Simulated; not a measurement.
SnS₂ in the CdCl2 structure, relaxed with r2SCAN+rVV10 in a PAW code. The symmetry is R-3m (No. 166, trigonal); conventional cell a = 3.661 Å, c = 18.053 Å, 23.29 Å³ an atom. Sn is surrounded by 6 S at 2.57 Å; S is surrounded by 3 Sn at 2.57 Å.

The axes x, y and z are those of this cell:
```
CELL_PARAMETERS angstrom
1.83073 1.05697 6.01760
-1.83073 1.05697 6.01760
0.00000 -2.11394 6.01760
ATOMIC_POSITIONS crystal
Sn 0.00000 0.00000 0.00000
S 0.25234 0.25234 0.25234
S 0.74766 0.74766 0.74766
```

Unstrained: The PBE gap is indirect, 1.108 eV (Γ–S₀ (0.50 of the way from Γ) to F), below the direct gap of 1.298 eV at F. The r2SCAN gap is indirect, 1.401 eV (Γ–S₀ (0.45 of the way from Γ) to F), below the direct gap of 1.601 eV at F. With HSE06 the valence top lies at Γ–S₀ (0.45 of the way from Γ) and the conduction bottom at F, 1.953 eV higher; the smallest vertical gap, at F, is 2.181 eV. Meshes: PBE 8×8×8, r2SCAN 8×8×8, HSE06 6×6×6. Strains are changes of length per length. After each strain the atoms were relaxed again with r2SCAN+rVV10 in this cell and within any symmetry left, so distortions that break it or need a larger cell weren't tested; points keep the names that they have in the unstrained zone. No spin polarisation. The prototype was imposed, so other structures may be more stable.

Problem. Estimate what uniaxial +2.56 % along z, other directions held does to the gap.

Solution. r2SCAN: the gap goes from 1.401 to 1.529 eV (+0.128 eV).

Spin-orbit coupling is left out.

Where an edge lies off the special points, it is a point of the mesh or the k point where a search put PBE's edge or least direct gap, reused for the other functionals, whose own edges may lie a little apart.

Run times: 7 timed runs behind this (inputs of 3 atoms) took 3.5 s to 3.8 min of wall time each (median 13 s), on 2 to 4 threads of Arm Neoverse V1 (where recorded). For example: PBE band structure, 3.5 s on 2 threads; r2SCAN single point (2 runs), 7 to 13 s each on 2 to 4 threads; r2SCAN+rVV10 relaxation, 53 s on 2 threads; HSE06 single point, 3.8 min on 2 threads. Each time covers all that its run computed. Some hosts were shared, so the times are rough. The program was a development build.
